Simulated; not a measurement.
## Calculated In-113 NMR of the central transition for CdIn₂O₄

Cell: a structure deposited in the COD, its atoms then relaxed with PBE in this cell.

Space group Fd-3m:1 (No. 227); a = 9.1660 Å.

```csv
site,Wyckoff,site symmetry,x,y,z
Cd,8a,-43m,0.5000,0.5000,0.0000
In,16d,.-3m,0.1250,0.1250,0.6250
O,32e,.3m,0.3625,0.3625,0.8625
```

One atom of each set is listed; the run and its k-mesh use a cell of 14 atoms with edges of 6.48, 6.48, 6.48 Å.

Level of theory: DFT, r2SCAN, plane waves and PAW, scalar-relativistic, 500 eV cutoff, Γ-centred 4×4×4 k-points, Fermi–Dirac smearing 0.02 eV.

In-113 has I = 9/2 and Q = 761.0 mb (Pyykkö 2018); at 7.05 T its Larmor frequency is ν₀ = 66.0 MHz (from the bare nuclear moment; shielding lowers the observed one by a per cent or two). Only the quadrupole interaction is simulated: positions count from each site's isotropic chemical shift, and shift anisotropy, dipolar and J coupling are left out.

Task: Give C_Q, η, the quadrupolar product P_Q = |C_Q|(1 + η²/3)^½, the second-order isotropic shift and the breadth of the pattern (static powder) for each In site.

Result: 

| site | first shell | C_Q (MHz) | η | P_Q (MHz) | δ_QIS (ppm) | breadth (kHz) |
| --- | --- | --- | --- | --- | --- | --- |
| In | 6 O at 2.18 Å | -87.5 | 0.00 | 87.5 | -2439 | 839 |

δ_QIS = −(ν_Q²/30ν₀²)[I(I+1) − 3/4](1 + η²/3) × 10⁶ ppm with ν_Q = 3|C_Q|/[2I(2I−1)]; it falls as 1/B₀² in ppm, and the breadth as 1/B₀ in kHz.

An axis of threefold or higher order runs through In, so V_zz lies along it and η is zero.

Without spin–orbit coupling (the program notes it for In) the gradients can shift by some per cent, and by up to a factor of two, as the program warns.

Hardware: 1 thread of Intel Xeon Platinum 8259CL CPU @ 2.50GHz (Skylake/Cascade Lake) (x86_64; 32 cores open to the job, memory cap 2.5 GiB, no GPU), a shared host with a load of 0.7 a core. Wall time 44 s, CPU time 44 s, peak memory 1.1 GiB.
